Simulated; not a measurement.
## Cu started on a Li site and Cu started on a Li site, 4.01 Å apart on the ideal sites in rocksalt LiF, 64 atoms, charge 0

All numbers come from an electronic-structure code (PAW, plane waves, no spin–orbit coupling) at the single k point (¼, ¼, ¼) without its symmetry partners. The atoms were relaxed with PBEsol in a fixed cell; other functionals are single points on those atoms unless said otherwise. The valence top and gap of the host come from its small cell on a dense mesh, with the band extrema sought between the mesh points, lined up by the mean potential, PBEsol gap 9.05 eV, HSE06 gap 11.54 eV.

Cell: a = 8.015 Å, b = 8.015 Å, c = 8.015 Å, α = 90.00°, β = 90.00°, γ = 90.00°.

Nearest atoms after relaxation, from the placed atom (for vacancies from the middle of the vacant sites): F at 2.00 Å, F at 2.00 Å, F at 2.16 Å, F at 2.16 Å, F at 2.16 Å, F at 2.16 Å, Li at 2.86 Å, Li at 2.86 Å.

Chemical potentials μ are those of reference phases of the elements at zero temperature by the same functional (the usual solids, diamond for C, grey Sn, and the molecules H2, N2, O2, F2, Cl2, Br2 and S8).

| functional | E(defect) − E(host) − Σ nμ + q·E_VBM (eV) | monopole (eV) | alignment (eV) | formation energy at E_F = VBM (eV) | moment (μB) | wall time, shared host |
| --- | --- | --- | --- | --- | --- | --- |
| PBEsol | 10.36 | 0.00 | 0.00 | 10.36 | 0 (no spin) | 21 s on 7 threads of Neoverse-V2 (relaxation) |

Problem. Estimate the formation energy and moment that HSE06 gives on these atoms.

Solution. 9.55 eV at E_F = VBM, moment 0 (no spin).

HSE06 one-electron levels near the gap (the ten most localised at most), from the host's valence top:

```csv
level (eV),spin,filling,atoms sharing it,element of the atom with most weight
4.59,both,2.00,2.3,Cu
4.59,both,2.00,2.3,Cu
4.64,both,2.00,2.2,Cu
4.65,both,2.00,2.2,Cu
4.85,both,2.00,2.3,Cu
4.85,both,2.00,2.3,Cu
5.15,both,2.00,2.4,Cu
5.22,both,2.00,2.1,Cu
5.22,both,2.00,2.1,Cu
5.82,both,2.00,2.8,Cu
```

All elements are taken at their own reference at once; growth conditions shift these energies, within the limits that competing phases set.

The runs had no spin; a d shell or close levels can favour a state with a moment.

One k point and a cell of this size can leave errors of several tenths of an eV in such numbers.
